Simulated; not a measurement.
**CrN: single point with r2SCAN+U**

CrN:

```
Cr N
1.0
     2.89625    0.00000    0.00000
    -1.44812    2.50822    0.00000
     0.00000    0.00000    5.65319
Cr N
2 2
Direct
  0.00000 0.00000 0.00000
  0.00000 0.00000 0.50000
  0.66667 0.33333 0.25000
  0.66667 0.33333 0.75000
```

The cell comes from a database or a generator and needn't be the stable form of this composition.

The cell isn't the ideal one: another cell of the same crystal, with 4 atoms.

* Program: an electronic-structure code
* Task: single point
* Functional: r2SCAN
* Potentials or basis: built-in PAW
* Cutoff: 500 eV (not typed: the program's choice for these potentials)
* k mesh: 7 × 7 × 4
* Occupations: gaussian, width 0.05 eV
* Spin: collinear spin, antiferromagnetic start
* Starting moments: [3.0, -3.0, 0.0, 0.0] μB
* Hubbard terms: Cr d U = 2 eV
* Hubbard projectors: ortho-atomic (the default)
* Double counting: fll (the default)

```yaml
Pressure: -15.9 GPa
Band_gap_on_the_k_mesh: 0.47 eV
Net_moment: 0.00 μB per cell
Absolute_moment: 6.19 μB per cell
Site_moments: Cr +2.60, -2.60; N +0.00 μB
```

Stress tensor (GPa, compression positive):
```
 -4.35   0.00   0.00
  0.00  -4.35   0.00
  0.00   0.00 -39.01
```

Levels at points of the mesh, in eV from the valence-band top:
Spin up:
| k point | band 16 | band 17 | band 18 | band 19 | band 20 | band 21 | band 22 | band 23 |
| --- | --- | --- | --- | --- | --- | --- | --- | --- |
| (0.00, 0.00, 0.00) | -1.92 | -1.28 | -0.16 | -0.16 | 1.10 | 1.10 | 2.68 | 3.31 |
| (0.00, 0.00, -0.50) | -1.93 | -1.93 | 0.00 | 0.00 | 0.65 | 0.65 | 2.72 | 3.47 |
Spin down:
| k point | band 17 | band 18 | band 19 | band 20 | band 21 | band 22 |
| --- | --- | --- | --- | --- | --- | --- |
| (0.00, 0.00, 0.00) | -1.28 | -0.16 | -0.16 | 1.10 | 1.10 | 2.68 |
| (0.00, 0.00, -0.50) | -1.93 | 0.00 | 0.00 | 0.65 | 0.65 | 2.72 |

Eigenvalues of the final occupation matrices:
```tsv
site	spin	trace	eigenvalues
site 1	1	3.73	0.40 0.40 0.98 0.98 0.98
site 1	2	0.77	0.09 0.10 0.10 0.23 0.23
site 2	1	0.77	0.09 0.10 0.10 0.23 0.23
site 2	2	3.73	0.40 0.40 0.98 0.98 0.98
```

It took 30 s on 2 threads of Intel(R) Xeon(R) Processor @ 2.70GHz (shared host), peak memory 0.64 GiB.

Caveat: the magnetic or orbital state may not be the lowest; odd divisions of the mesh miss points on the zone boundary, where band edges often lie, so the gap on the mesh can be too wide; the PAW data sets come from PBE, with cores solved anew for the run's functional, which leaves a small shift of forces and pressure. The state reached can hang on the start; a lower one may exist.
